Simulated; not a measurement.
Method: DFT PBE, scalar-relativistic, plane waves, PAW. All cells share a 420 eV cutoff and Γ-centred k meshes spaced about 0.3 Å⁻¹ or finer (0.25 for metals, 2π included). Collinear spin in cells that started with moments and kept them past the coarse steps, no spin elsewhere.

These are static total energies at zero pressure. All come from trial cells, and lower structures may exist.

Question: These unrelaxed guesses for CrCl₄ are each relaxed within their symmetry. Order them by the energy at which they end, lowest first.
A.

```
Cr Cl
1.0
     3.93145   -4.12830    0.00000
     3.93145    4.12830    0.00000
     0.00000    0.00000    3.53033
Cr Cl
1 4
Direct
  0.00000 0.00000 0.00000
  0.81060 0.18940 0.50000
  0.18940 0.81060 0.50000
  0.28520 0.28520 0.00000
  0.71480 0.71480 0.00000
```

B.

```
Cr Cl
1.0
     5.16989    0.00000    0.00000
     0.00000    5.16989    0.00000
     0.00000    0.00000    5.16989
Cr Cl
1 4
Direct
  0.00000 0.00000 0.00000
  0.25000 0.25000 0.25000
  0.75000 0.75000 0.25000
  0.25000 0.75000 0.75000
  0.75000 0.25000 0.75000
```

C.

```
Cr Cl
1.0
     6.01811    0.00000    0.00000
    -3.00905    5.21183    0.00000
     0.00000    0.00000    4.08335
Cr Cl
1 4
Cartesian
  0.0000 0.0000 0.0000
  2.7517 0.0000 0.0000
  -1.3759 2.3831 0.0000
  1.6332 2.8288 0.0000
  0.0000 0.0000 2.0417
```

Answer: B (ends in P-43m, 0 meV/atom), A (ends in Cmmm, 93 meV/atom), C (ends in P-62m, 116 meV/atom).

No dispersion correction is applied, so the spacing and binding between layers, chains or molecules are poorly described (P-43m, Cmmm, P-62m), and this can change margins and order among such cells. In such compounds of Cr a zero gap at this level may well be an artefact, since no Hubbard U is applied. The magnetic state reached may not be the lowest. With atoms moved at random, P-43m came back. Without a clear test, and held by symmetry: Cmmm and P-62m. Some candidate types were left out of the draw beforehand, so a known form may be missing.

Run times: 6 of the runs behind this (PBE cell relaxation; inputs of 5 atoms) took 14 s to 2 min of wall time each (median 64 s), on one thread of Arm Neoverse V2. Launch command: `dft run input.yaml --threads 1 --pin off --max-ram 2560MiB --backend cpu --events-out ev --progress --plain --runs-dir out`. The hosts were shared, and the program was a development build.
